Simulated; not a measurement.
# NbP (zincblende type): a single-point run

Aim: a sound single-point run of NbP (zincblende type). The structure is shown as the input types it.

Program: an electronic-structure code. Level of theory: DFT, PBE, norm-conserving pseudopotentials, the program's default files, scalar-relativistic. These are calculated values, not measurements.

## Step 1: The system as given

The structure is cubic, space group F-43m (No. 216). The conventional cell has a = 4.913 Å, b = 4.913 Å, c = 4.913 Å, α = 90.00°, β = 90.00°, γ = 90.00°. Nb (site symmetry -43m) has 4 P at 2.13 Å in its first shell of neighbours. P (site symmetry -43m) has 4 Nb at 2.13 Å in its first shell of neighbours.

Coordinates:

```
CELL_PARAMETERS angstrom
0.00000 2.45661 2.45661
2.45661 0.00000 2.45661
2.45661 2.45661 0.00000
ATOMIC_POSITIONS crystal
Nb 0.00000 0.00000 0.00000
P 0.25000 0.25000 0.25000
```

## Step 2: Input and run

File input.yaml:

```yaml
crystal:
  lattice:
    - [0.0, 2.4566084143, 2.4566084143]
    - [2.4566084143, 0.0, 2.4566084143]
    - [2.4566084143, 2.4566084143, 0.0]
  atoms:
    - { symbol: Nb, position: [0.0, 0.0, 0.0] }
    - { symbol: P, position: [0.25, 0.25, 0.25] }
kpoints:
  mp_grid: { grid: [12, 12, 12] }
scf:
  occupations: { method: fermi_dirac, width: 0.08 }
  max_iter: 100
hamiltonian:
  xc: pbe
  pseudopotentials: { kind: nc }
output:
  forces: true
  stress: true
  eigenvalues: true
magnetization:
  spin_polarized: true
  initial_magnetization: 7
```

Command:

```sh
$ dft run input.yaml --threads 1 --pin off --max-ram 2048MiB --backend cpu --events-out ev --progress --plain --runs-dir out
```

Q: Will this input give a usable result? If not, why, and what should change?

The run converged and reported no error, with warnings (seeded moment not kept). It gives a pressure of 88 GPa, which is large; a structure far from rest gives such values too, whatever the setting.

In the input, magnetization.spin_polarized is true; magnetization.initial_magnetization is 7. A typed moment is only a start; here the run ends at the energy of the run without it (within 1 meV an atom), so the result stands.

No remedy is needed.

Timing: of two timed runs behind this (inputs of 2 atoms), the shorter took 11 s of wall time and the longer 41 s, on one thread of Arm Neoverse V2. The hosts were shared, and the program was a development build.
